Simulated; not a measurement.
Computed with an electronic-structure code, DFT PBE, scalar-relativistic, plane waves, PAW. All cells share a 420 eV cutoff and Γ-centred k meshes spaced about 0.3 Å⁻¹ or finer (0.25 for metals, 2π included). No spin polarisation.

Relaxed structures of In3AuF3, with energies over the first row. Coordination counts F atoms around Au and In (those within 1.25 times the shortest such distance or 1.15 times the sum of covalent radii; a plus sign parts nearer from farther groups; the shortest distance is added where it is long for a bond; a slash parts the counts of unlike sites).

```json
{"#": "1", "form": "Pm-3m", "sites": "In 3d; Au 1a; F 3c", "V (Å³/atom)": "21.0", "coordination": "In 4 from 2.6 Å, Au 12 from 3.7 Å", "ΔE (meV/atom)": "0"}
{"#": "2", "form": "P4mm", "sites": "In 2c, 1a; Au 1b; F 1a, 2c", "V (Å³/atom)": "23.6", "coordination": "In 1/1+4 from 2.4 Å, Au 12 from 3.8 Å", "ΔE (meV/atom)": "6"}
{"#": "3", "form": "Pmmm", "sites": "In 2t, 1a; Au 1g; F 1f, 2s", "V (Å³/atom)": "22.4", "coordination": "In 3/4+4 from 2.8 Å, Au 8+4 from 3.9 Å", "ΔE (meV/atom)": "49"}
```

A further structure, relaxed alike:

```yaml
crystal:
  lattice:
    - [-2.29735, 2.29735, 7.42573]
    - [2.29735, -2.29735, 7.42573]
    - [2.29735, 2.29735, -7.42573]
  atoms:
    - { symbol: In, position: [0.00000, 0.00000, 0.00000] }
    - { symbol: In, position: [0.35031, 0.35031, 0.00000] }
    - { symbol: In, position: [0.64969, 0.64969, 0.00000] }
    - { symbol: Au, position: [0.75000, 0.25000, 0.50000] }
    - { symbol: F, position: [0.10666, 0.60666, 0.50000] }
    - { symbol: F, position: [0.39334, 0.89334, 0.50000] }
    - { symbol: F, position: [0.50000, 0.50000, 0.00000] }
```

Question: Place it among the others.

Answer: It is the highest, 62 meV/atom above row 1, with space group I-4m2 (No. 119) and 22.4 Å³/atom. Counting F atoms around Au and In, this cell has In 3/4+4 from 2.8 Å, Au 8+4 from 3.9 Å and row 1 has In 4 from 2.6 Å, Au 12 from 3.7 Å. Around In on a site of symmetry -4m2 lie 4 F at 2.79 Å and 4 F at 3.25 Å (long contacts); In on a site of symmetry 2mm has 1 F at 2.22 Å, 2 F at 2.38 Å and 2 Au at 2.74 Å; Au has 4 In at 2.74 Å; around F on a site of symmetry 2mm lie 2 In at 2.38 Å, 2 F at 2.79 Å and 2 In at 2.79 Å; 1 more site not described.

For metals, differences of a few meV/atom aren't resolved. Weakly bound directions are ill-defined at this level, which has no dispersion term (P4mm), and this can change margins and order among such cells. Spin–orbit coupling, which can matter for Au, is left out. In Pm-3m, P4mm, Pmmm, I-4m2 an odd number of electrons in the primitive cell allows no gap without spin; a larger cell or a magnetic state could open one. A magnetic state wasn't ruled out in cells without spin, among them Pm-3m. Trial moments fell under 0.15 μB along the way in Pm-3m, P4mm, Pmmm and I-4m2; another start might hold them. With atoms moved at random, row 1 (by 83 meV/atom) fell into a lower structure. Row 2, row 3 and the further cell had no clear such test and can be saddle points.

Wall-clock times, where recorded: PBE single point (8 runs, 7 atoms), 18 to 90 s each on one thread; PBE phonon run, 1.7 min on 3 threads; PBE cell relaxation (4 runs, 7 atoms), 37 s to 11 min each on one thread. They ran on Arm Neoverse V1. Launch command of the longest: `dft run input.yaml --threads 1 --pin off --max-ram 2560MiB --backend cpu --events-out ev --progress --plain --runs-dir out`. The times give a sense of scale, and aren't a controlled comparison. The hosts were shared, and the program was a development build.
